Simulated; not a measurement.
A crystal relaxed with r2SCAN in a plane-wave code has space group R3m:H (No. 160) and a = 3.594 Å, c = 18.089 Å.

```tsv
atom	site	x	y	z
O	3a	0.6667	0.3333	0.3322
S	3a	0.3333	0.6667	0.1641
Xx	3a	0.3333	0.6667	0.0299
Xx	3a	0.6667	0.3333	0.2238
```

r2SCAN gives a direct gap of 1.85 eV at Γ. The HSE06 gap is direct at Γ: 2.36 eV. PBE gives a direct gap of 1.31 eV at Γ. Meshes: r2SCAN 8×8×8, HSE06 6×6×6, PBE 8×8×8. r2SCAN's ε∞ is 3.6 along x and y, 3.5 along z.

Problem. Which element is Xx?
A. Zn
B. Ca
C. Mg
D. Be

Solution. C. Xx is Mg: Mg2SO, ordered on the zincblende lattice (R3m) with 4 atoms a cell. O has 4 Mg at 1.96–2.15 Å; S has 4 Mg at 2.34–2.43 Å; Mg has 3 O at 2.15 Å and 1 S at 2.43 Å; Mg has 1 O at 1.96 Å and 3 S at 2.34 Å.

(Calculated; spin-unpolarised; the phase may be known or hypothetical.)

Cost: 7 timed runs behind this (inputs of 4 atoms) needed 5.7 s to 4.6 min of wall time each (median 37 s), on 2 threads of Arm Neoverse V2. The hosts were shared, and the program was a development build.
